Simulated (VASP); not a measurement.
TcS2:

```
CELL_PARAMETERS angstrom
1.83292 1.05823 5.54160
-1.83292 1.05823 5.54160
0.00000 -2.11647 5.54160
ATOMIC_POSITIONS crystal
Tc 0.00000 0.00000 0.00000
S 0.25200 0.25200 0.25200
S 0.74800 0.74800 0.74800
```

The cell was built by a generator and needn't be a form met in nature.

- Program: VASP 6.6.1
- Task: relaxation of cell and atoms
- Functional: PBE
- Potentials or basis: VASP PAW PBE potentials, release 64 (Tc_pv, S)
- Cutoff: 600 eV
- k mesh: 9 × 9 × 9
- Occupations: fermi-dirac, width 0.05 eV
- Spin: no spin polarisation

At the start: pressure -13.3 GPa; volume 21.50 Å³/atom.

Q: How do energy, volume and symmetry change on relaxing?

A: Over 27 steps the energy falls by 266.6 meV/atom and the volume is 18.38 Å³/atom (-14.5 %); space group R-3m (No. 166, to 0.05 Å).

The path:
```csv
step,energy change (eV),largest force (eV/Å),pressure (GPa),volume (Å³)
1,0.0000,1.1848,-13.28,64.49
2,0.1463,3.4701,29.39,49.14
3,-0.4954,0.5071,0.66,56.48
4,-0.4959,0.5526,1.06,56.33
5,-0.6184,0.3848,0.46,56.07
6,-0.7606,0.1155,-2.03,54.94
7,-0.7708,0.2349,-2.73,54.61
8,-0.7486,0.7362,6.68,50.96
9,-0.7864,0.1373,0.62,53.16
10,-0.7933,0.0239,0.57,52.70
11,-0.7936,0.0077,0.55,52.60
12,-0.7936,0.0210,0.53,52.56
13,-0.7936,0.0150,0.53,52.58
14,-0.7930,0.1766,-0.95,53.21
15,-0.7940,0.0782,-0.06,52.82
16,-0.7947,0.0573,-0.03,52.99
17,-0.7957,0.0024,0.06,53.50
18,-0.7958,0.0232,0.05,53.69
19,-0.7962,0.0015,-0.14,53.86
20,-0.7970,0.0617,-0.68,54.36
21,-0.7973,0.0551,-0.62,54.39
22,-0.7981,0.0351,-0.42,54.46
23,-0.7991,0.0049,-0.06,54.61
24,-0.7990,0.0860,0.79,54.90
25,-0.7994,0.0462,0.35,54.75
26,-0.7997,0.0180,0.21,54.93
27,-0.7997,0.0171,0.03,55.15
```

Final structure:
```cif
data_structure
_symmetry_space_group_name_H-M 'P 1'
_symmetry_Int_Tables_number 1
_cell_length_a 6.9440
_cell_length_b 6.9440
_cell_length_c 6.9440
_cell_angle_alpha 25.628
_cell_angle_beta 25.628
_cell_angle_gamma 25.628
_cell_volume 55.15
loop_
_atom_site_label
_atom_site_type_symbol
_atom_site_fract_x
_atom_site_fract_y
_atom_site_fract_z
_atom_site_occupancy
Tc1 Tc 0.00000 0.00000 0.00000 1
S1 S 0.25253 0.25253 0.25253 1
S2 S 0.74747 0.74747 0.74747 1
```

Timing: the PBE cell relaxation behind this (3 atoms in its input) needed 36 min (wall time) on one MPI rank of Intel Xeon Platinum 8488C (Sapphire Rapids). Launch command: `mpirun -np 1 vasp_std > vasp.out`. The host was shared, so the time is rough.
